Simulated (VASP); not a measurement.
Crystal: Lu2Se3.

```
Lu Se
1.0
     4.05058    0.00000    0.00000
    -2.02529    3.50791    0.00000
     0.00000    0.00000   10.60520
Lu Se
2 3
Direct
  0.66667 0.33333 0.17519
  0.33333 0.66667 0.82481
  0.66667 0.33333 0.69599
  0.33333 0.66667 0.30401
  0.00000 0.00000 0.00000
```

The cell was built by a generator and needn't be a form met in nature.

Program: VASP 6.6.1. Alike in all runs: task band structure; potentials or basis VASP PAW PBE potentials, release 64 (Lu, Se); no spin polarisation; cell as given; k mesh 6 × 6 × 3; cutoff (eV) 520; smearing fermi-dirac 0.05 eV.

Question: Order these runs on this cell by their band gap on the k mesh, lowest first.
A. level LDA
B. level SCAN
C. level revPBE

Answer: A (1.78 eV), C (1.99 eV), B (2.32 eV).

Caveats: spin-orbit coupling is left out, which moves the levels of the heavy elements.

A k mesh can miss the band edges.

Time and hardware: 3 timed runs behind this (inputs of 5 atoms) took 9.4 to 33 min of wall time each, on one MPI rank of Intel Xeon Platinum 8488C (Sapphire Rapids). The hosts were shared with other jobs, which can slow a run.
